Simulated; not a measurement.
Theory: DFT PBE, scalar-relativistic, plane waves, PAW, and for the lanthanide a 4f-in-core norm-conserving potential. All cells share a 690 eV cutoff and Γ-centred k meshes spaced at most about 0.3 Å⁻¹ (about 0.25 or finer for metals, 2π included). No spin polarisation.

These are static total energies at zero pressure.

Two relaxed structures of LiTbH₄:

1.

```
Li Tb H
1.0
     3.06866    0.00000    0.00000
     0.00000    3.06866    0.00000
     0.00000    0.00000    6.20001
Li Tb H
1 1 4
Direct
  0.50000 0.50000 0.50000
  0.00000 0.00000 0.00000
  0.00000 0.00000 0.64711
  0.50000 0.50000 0.16039
  0.50000 0.50000 0.83961
  0.00000 0.00000 0.35290
```

2.

```
Li Tb H
1.0
     2.28612   -2.94313    0.00000
     2.28612    2.94313    0.00000
     0.00000    0.00000    3.72532
Li Tb H
1 1 4
Direct
  0.00000 0.00000 0.50000
  0.50000 0.50000 0.00000
  0.14517 0.85483 0.00000
  0.85483 0.14517 0.00000
  0.00000 0.50000 0.50000
  0.50000 0.00000 0.50000
```

Question: Which is lower in energy, and by how much?

Answer: Cell 2 is lower, by 191 meV/atom. Cell 1 has space group P4/mmm (No. 123), 9.7 Å³/atom and no gap on its mesh; cell 2 has space group Cmmm (No. 65), 8.4 Å³/atom and no gap. Counting H atoms around Li and Tb (those within 1.25 times the shortest such distance or 1.15 times the sum of covalent radii, 1.27 where that leaves under three; a plus sign parts nearer from farther groups), cell 1 has Li 2+8, Tb 2+8 and cell 2 has Li 4+4, Tb 2+4. The denser one is the lower, and pressure would at first widen the difference. In cell 1, around Li lie 2 H at 2.11 Å and 8 H at 2.35 Å; around Tb lie 2 H at 2.19 Å and 8 H at 2.39 Å; around H on its first site lie 1 H at 1.82 Å, 1 Tb at 2.19 Å, 4 Li at 2.35 Å and 4 H at 2.48 Å; 1 more site not described. In cell 2, Li is surrounded by 4 H at 1.86 Å, 4 H at 2.05 Å, 4 Tb at 2.95 Å and 4 Tb at 3.48 Å; around Tb lie 2 H at 2.09 Å, 4 H at 2.44 Å, 8 H at 2.63 Å, 4 Li at 2.95 Å and 4 Li at 3.48 Å; H on a site of symmetry m2m is surrounded by 1 H at 1.71 Å, 2 Li at 2.05 Å, 1 Tb at 2.09 Å, 4 H at 2.27 Å and 2 Tb at 2.44 Å; 1 more site not described. Both come from invented guesses. Shaken at random and relaxed again, cell 2 falls into a cell with space group P1 (No. 1), 159 meV/atom lower and the lowest form computed, so it is a saddle point or a shallow minimum.

With hydrogen, zero-point motion can shift such differences by 10 meV/atom or more. Cells without such a test can be saddle points. Some candidate types were left out of the draw beforehand, so a known form may be missing.

The lanthanide is trivalent by construction, without f bands, f moments or other valences.
